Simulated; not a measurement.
## Relaxing calcium (hcp)

Method: DFT, PBEsol, plane waves (420 eV) with PAW, scalar-relativistic. (PAW data from PBE, frozen cores regenerated.)

k-point mesh 9×9×5, Fermi-Dirac smearing 0.1 eV, no spin polarisation. Cell and atoms relax.

Starting structure:

```
Ca
1.0
     3.95159    0.00000    0.00000
    -1.97580    3.42218    0.00000
     0.00000    0.00000    6.45295
Ca
2
Cartesian
  0.0000 2.2815 1.6132
  1.9758 1.1407 4.8397
```

Problem. What cell does the relaxation end in?

Solution. P6_3/mmc with a = 3.854 Å, c = 6.347 Å (c/a = 1.647); 40.83 Å³ per atom against 43.63 at the start (-6.4 %).

Problem. How much energy does the relaxation gain?

Solution. 9.9 meV per atom.

Path of the relaxation (the plane waves are chosen anew near the end, which can shift the energy a little):

| step | E − E(final) (meV/atom) | V (Å³/atom) | P (GPa) | max force (eV/Å) |
| --- | --- | --- | --- | --- |
| 0 | 9.91 | 43.632 | -1.07 | 0.000 |
| 1 | 3.04 | 42.342 | -0.61 | 0.000 |
| 2 | 0.01 | 40.707 | 0.06 | 0.000 |
| 3 | -0.01 | 40.827 | 0.00 | 0.000 |
| 4 | 0.00 | 40.827 | 0.00 | 0.000 |

The PBEsol relaxation behind this (2 atoms in its input) took 4.8 s of wall time on 2 threads of Intel Xeon Platinum 8259CL (Skylake/Cascade Lake). The host was shared, so the time is rough. The program was a development build.
